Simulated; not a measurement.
The calculation used DFT PBE, scalar-relativistic, plane waves, PAW. All cells share a 420 eV cutoff and Γ-centred k meshes spaced about 0.3 Å⁻¹ or finer (0.25 for metals, 2π included). No spin polarisation.

Relaxed structures of NbAl₂N₃, with energies over the first row. Coordination counts N atoms around Al and Nb (those within 1.25 times the shortest such distance or 1.15 times the sum of covalent radii; a plus sign parts nearer from farther groups).

```
#   form                   sites  V (Å³/atom)  coordination  ΔE (meV/atom)
1  P-3m1  Al 2d; Nb 1a; N 2d, 1b          9.2    Nb 6, Al 6              0
2   Immm  Al 4i; Nb 2a; N 4j, 2d          9.4    Nb 6, Al 6            166
```

A further structure, relaxed alike:

```
Al Nb N
1.0
     5.03407   -2.89244    0.00000
     5.03407    2.89244    0.00000
     0.00000    0.00000    4.64935
Al Nb N
4 2 6
Direct
  0.82708 0.51574 0.49381
  0.51574 0.82708 0.99381
  0.48426 0.17292 0.49381
  0.17292 0.48426 0.99381
  0.85268 0.14732 0.93619
  0.14732 0.85268 0.43619
  0.84123 0.51557 0.90351
  0.48443 0.15877 0.90351
  0.21719 0.78281 0.92746
  0.51557 0.84123 0.40351
  0.15877 0.48443 0.40351
  0.78281 0.21719 0.42746
```

Task: Place it among the others.

Result: It falls between rows 1 and 2, 129 meV/atom above row 1, with space group Cmc2_1 (No. 36) and 11.3 Å³/atom. Counting N atoms around Al and Nb, this cell has Nb 3+2, Al 4 and row 1 has Nb 6, Al 6. Al is surrounded by 4 N at 1.89–1.91 Å, 1 N at 2.75 Å and 1 Nb at 2.92 Å; around Nb lie 3 N at 2.11 Å, 2 N at 2.32–2.40 Å, 2 Nb at 2.88 Å and 2 Al at 2.92 Å; around N on a site of symmetry 1 lie 3 Al at 1.89–1.91 Å and 1 Nb at 2.11 Å; around N on a site of symmetry m lie 2 Al at 1.90 Å, 1 Nb at 2.11 Å and 2 Nb at 2.32–2.40 Å.

With atoms moved at random, row 1 came back. Row 2 and the further cell had no clear such test and can be saddle points.

Wall-clock times, where recorded: PBE cell relaxation (3 runs, 6 to 12 atoms), 26 s to 8.4 min each on one thread; PBE phonon run, 7.6 min on 3 threads. They ran on AMD EPYC (Zen 3). Launch command of the longest: `dft run input.yaml --threads 1 --pin off --max-ram 2560MiB --backend cpu --events-out ev --progress --plain --runs-dir out`. This isn't a like-for-like benchmark. The hosts were shared, and the program was a development build.
